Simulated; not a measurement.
HfSeTe as a Janus 2H monolayer was relaxed with 4 functionals, cell and atoms free, the symmetry of the start kept (meshes: PBE 6×6×1, r2SCAN 12×12×1, PBEsol 12×12×1, LDA 12×12×1). Values at 0 K without nuclear motion; spin polarisation is off, and the phase may be a hypothetical one.

The PBEsol result:
```
CELL_PARAMETERS angstrom
3.72405 0.00000 0.00000
-1.86202 3.22512 0.00000
0.00000 0.00000 31.62215
ATOMIC_POSITIONS crystal
Hf 0.33333 0.66667 0.28861
Se 0.66667 0.33333 0.33802
Te 0.66667 0.33333 0.22720
```
Two periodic directions, a and b.

The sheet's in-plane cell has a = 3.724 Å, b = 3.724 Å (γ = 120.0°), and its outermost atoms lie 3.50 Å apart along the normal. Hf is surrounded by 3 Se at 2.66 Å and 3 Te at 2.90 Å; Se is surrounded by 3 Hf at 2.66 Å; Te is surrounded by 3 Hf at 2.90 Å.

(1) How does the cell change with r2SCAN?

(2) What lattice does PBE give?

(3) Held at the r2SCAN cell, what mean stress do LDA and PBE find, and does its sign point to their own minimum?

Answers

(1) a = 3.795 Å; the area differs by +3.9 % from PBEsol's. Hf is surrounded by 3 Se at 2.69 Å and 3 Te at 2.92 Å; Se is surrounded by 3 Hf at 2.69 Å; Te is surrounded by 3 Hf at 2.92 Å.

(2) a = 3.801 Å; the area differs by +4.2 % from PBEsol's. Around Hf lie 3 Se at 2.70 Å and 3 Te at 2.93 Å; around Se lie 3 Hf at 2.70 Å; around Te lie 3 Hf at 2.93 Å.

(3) Yes. LDA -3.08 N/m, and its relaxed area is -5.7 % from r2SCAN's; PBE +0.24 N/m, and its relaxed area is +0.3 % from r2SCAN's. Compression counts positive, so a positive stress asks for a larger cell.

Wall times with 3 atoms in the input: LDA single point, 3.5 s; PBE band structure, 4.4 s; PBE relaxation, 7.8 s; PBEsol relaxation, 13 s; LDA relaxation, 13 s; r2SCAN relaxation, 30 s. They ran on 4 threads of AMD EPYC 9R45 (Zen 5). Launch command: `dft run input.yaml --threads 4 --pin off --max-ram 5529MiB --backend cpu --events-out ev --progress --plain --runs-dir out`. This isn't a like-for-like benchmark. The hosts were shared, so the times are rough. The program was a development build.
